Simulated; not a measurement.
# Stability of a relaxed cell of LiBeS

Atoms and cell were relaxed at zero pressure (-9.6 % in volume from the start). The relaxed cell:

```xyz
6
Lattice="4.0108 0.0000 0.0000 -2.0054 3.4734 0.0000 0.0000 0.0000 5.3621" Properties=species:S:1:pos:R:3 pbc="T T T"
Be    0.0000    2.3156   -0.1425
Be    2.0054    1.1578    2.5386
Li    0.0000    0.0000    1.0595
Li    0.0000    0.0000    3.7405
S     0.0000    2.3156    2.0322
S     2.0054    1.1578    4.7132
```

Space group P6_3mc (No. 186); conventional cell a = 4.011 Å, b = 4.011 Å, c = 5.362 Å, α = 90.00°, β = 90.00°, γ = 120.00°.

Method: PBE, PAW datasets, plane waves to 420 eV, 10×10×5 Γ-centred mesh, fermi-dirac occupations of width 0.100 eV. Spin: none; no U, no spin-orbit coupling.

Problem. Where does it lie against the elements?

Solution. -0.221 eV an atom at 0 K against the elements' lowest computed crystals and the free molecules of gases, with no empirical correction.

Problem. Is it stable against splitting into other phases?

Solution. Among the phases that we computed and relaxed alike, the lowest mixture with other formulas is 17 % Be + 33 % BeS + 50 % Li2S (shares of atoms). The cell lies 815 meV an atom above it, so it would gain by splitting into them.

The start was: a known structure type with other elements put in, at an estimated volume. An invented cell need not be a known compound.

Caveats: differences under 20 meV an atom lie within the error of meshes and cutoff; the relaxation keeps the start's symmetry, so a distorted cell may lie lower; a metal without spin among anions, where moments or a distortion may lower the energy.

The run behind this (6 atoms in its input) needed 58 s (wall time) on 2 threads of Intel Xeon Platinum 8488C (Sapphire Rapids), with a peak memory of 0.48 GiB. Launch command: `dft run input.yaml --threads 2 --pin off --max-ram 3584MiB --backend cpu --events-out ev --progress --plain --runs-dir out`. The host was shared, and the program was a development build.
